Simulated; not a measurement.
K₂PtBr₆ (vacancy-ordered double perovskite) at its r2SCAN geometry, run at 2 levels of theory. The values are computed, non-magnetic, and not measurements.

The PBE+SOC input:
```yaml
crystal:
  lattice:
    - [0.0, 5.1901941612, 5.1901941612]
    - [5.1901941612, 0.0, 5.1901941612]
    - [5.1901941612, 5.1901941612, 0.0]
  atoms:
    - { symbol: K, position: [0.25, 0.25, 0.25] }
    - { symbol: K, position: [0.75, 0.75, 0.75] }
    - { symbol: Pt, position: [0.0, 0.0, 0.0] }
    - { symbol: Br, position: [0.2392208061, 0.7607791939, 0.7607791939] }
    - { symbol: Br, position: [0.2392208061, 0.7607791939, 0.2392208061] }
    - { symbol: Br, position: [0.7607791939, 0.2392208061, 0.7607791939] }
    - { symbol: Br, position: [0.7607791939, 0.2392208061, 0.2392208061] }
    - { symbol: Br, position: [0.7607791939, 0.7607791939, 0.2392208061] }
    - { symbol: Br, position: [0.2392208061, 0.2392208061, 0.7607791939] }
kpoints:
  mp_grid: { grid: [4, 4, 4] }
  band_path:
    path:
      - [0.0, 0.0, 0.0]
      - [0.5, 0.0, 0.5]
      - [0.625, 0.25, 0.625]
      - [0.375, 0.375, 0.75]
      - [0.5, 0.5, 0.5]
      - [0.5, 0.25, 0.75]
      - [0.0, 0.5, 0.5]
    npoints: 1
hamiltonian:
  xc: pbe
scf:
  occupations: { method: fermi_dirac, width: 0.02 }
  n_extra_bands: 12
magnetization:
  noncollinear: true
  spin_orbit: true
output:
  forces: true
  stress: true
  eigenvalues: true
```

Main results, then, where recorded, the levels near the gap in eV from the Fermi energy (columns number the bands from 0), one row a point of the path (Γ, X, U, K, L, W, X):
```
Crystal: 9 atoms, lattice volume = 279.628 Å³
Symmetry: 48 space group operations + 48 with time reversal
Magnetic group: BNS 225.117 (UNI 1619)
```
```
Basis set: ecut = 420 eV, 5577 PW (Γ)
Bands: 90, of which v1, the nominal top of the filled ones, is band 78 counted from 1 (77 counted from 0)
k-points: 8 of 64
Free energy (F): -32343.490004 eV
Fermi energy:    3.834045 eV
--- Forces (eV/Å), atoms counted from 1 ---
  atom   1  K       0.00000      0.00000      0.00000
  atom   2  K       0.00000      0.00000      0.00000
  atom   3  Pt      0.00000      0.00000      0.00000
  atom   4  Br    -0.17292      0.00000      0.00000
  atom   5  Br      0.00000      0.17292      0.00000
  atom   6  Br      0.00000    -0.17292      0.00000
  atom   7  Br      0.17292      0.00000      0.00000
  atom   8  Br      0.00000      0.00000    -0.17292
  atom   9  Br      0.00000      0.00000      0.17292
--- Stress (GPa, compression-positive) ---
        1.196657       0.000000       0.000000
        0.000000       1.196657       0.000000
        0.000000       0.000000       1.196657
  P = ⅓ Tr σ = 1.1967 GPa (11.967 kbar)
```
```tsv
band_72	band_73	band_74	band_75	band_76	band_77	band_78	band_79	band_80	band_81	band_82	band_83
-0.815	-0.815	-0.525	-0.525	-0.525	-0.525	1.728	1.728	1.728	1.728	3.821	3.821
-1.064	-1.064	-0.619	-0.619	-0.617	-0.617	0.530	0.530	1.711	1.711	5.701	5.701
-1.070	-1.070	-0.782	-0.782	-0.653	-0.653	0.819	0.819	1.532	1.532	5.673	5.673
-1.070	-1.070	-0.782	-0.782	-0.653	-0.653	0.819	0.819	1.532	1.532	5.673	5.673
-0.965	-0.965	-0.952	-0.952	-0.866	-0.866	1.355	1.355	1.391	1.391	5.200	5.200
-0.958	-0.958	-0.924	-0.924	-0.640	-0.640	0.883	0.883	1.451	1.451	5.730	5.730
-1.064	-1.064	-0.619	-0.619	-0.617	-0.617	0.530	0.530	1.711	1.711	5.701	5.701
```

PBE+SOC gives an indirect gap of 1.06 eV, from Γ to X; the least direct gap is 1.15 eV at X.

Q: Another run on the same cell gave
```
Basis set: ecut = 500 eV, 7119 PW (Γ)
Bands: 45, of which v1, the nominal top of the filled ones, is band 39 counted from 1 (38 counted from 0)
k-points: 8 of 64
Free energy (F): -32389.315782 eV
Fermi energy:    2.812631 eV
--- Forces (eV/Å), atoms counted from 1 ---
  atom   1  K       0.00000      0.00000      0.00000
  atom   2  K       0.00000      0.00000      0.00000
  atom   3  Pt      0.00000      0.00000      0.00000
  atom   4  Br    -0.00028      0.00000      0.00000
  atom   5  Br      0.00000      0.00028      0.00000
  atom   6  Br      0.00000    -0.00028      0.00000
  atom   7  Br      0.00028      0.00000      0.00000
  atom   8  Br      0.00000      0.00000    -0.00028
  atom   9  Br      0.00000      0.00000      0.00028
--- Stress (GPa, compression-positive) ---
       -0.016548       0.000000       0.000000
        0.000000      -0.016548       0.000000
        0.000000       0.000000      -0.016548
  P = ⅓ Tr σ = -0.0165 GPa (-0.165 kbar)
```
```tsv
band_36	band_37	band_38	band_39	band_40	band_41
0.000	0.000	0.000	2.552	2.552	4.968
-0.269	-0.269	-0.023	1.343	2.537	6.840
-0.309	-0.300	-0.204	1.635	2.356	6.826
-0.309	-0.300	-0.204	1.635	2.356	6.826
-0.504	-0.504	-0.347	2.192	2.192	6.366
-0.336	-0.336	-0.269	1.699	2.276	6.882
-0.269	-0.269	-0.023	1.343	2.537	6.840
```
Which level of theory and mesh gave it?

A: It is r2SCAN, on 4×4×4; the blocks that differ from the first input, but for the band path:
```yaml
hamiltonian:
  xc: r2scan
scf:
  occupations: { method: fixed }
  n_extra_bands: 6
```
(magnetization left out)
The r2SCAN gap is indirect, 1.34 eV (Γ to X), below the direct gap of 1.37 eV at X. The mean stress is close to zero (-0.02 GPa).

Totals of different functionals, or with and without spin-orbit coupling, can't be compared.

Only the levels marked +SOC include spin-orbit coupling.

Cost: 5 timed runs behind this (inputs of 9 atoms) took 31 s to 2.5 min of wall time each (median 61 s), on 4 threads of Intel Xeon at 2.5 GHz (Skylake/Cascade Lake). For example: PBE band structure, 31 s; r2SCAN single point, 40 s; PBE relaxation, 61 s; r2SCAN relaxation, 2.5 min. Launch command: `dft run input.yaml --threads 4 --pin off --max-ram 7372MiB --backend cpu --events-out ev --progress --plain --runs-dir out`. The times give a sense of scale, and aren't a controlled comparison. The hosts were shared, and the program was a development build.
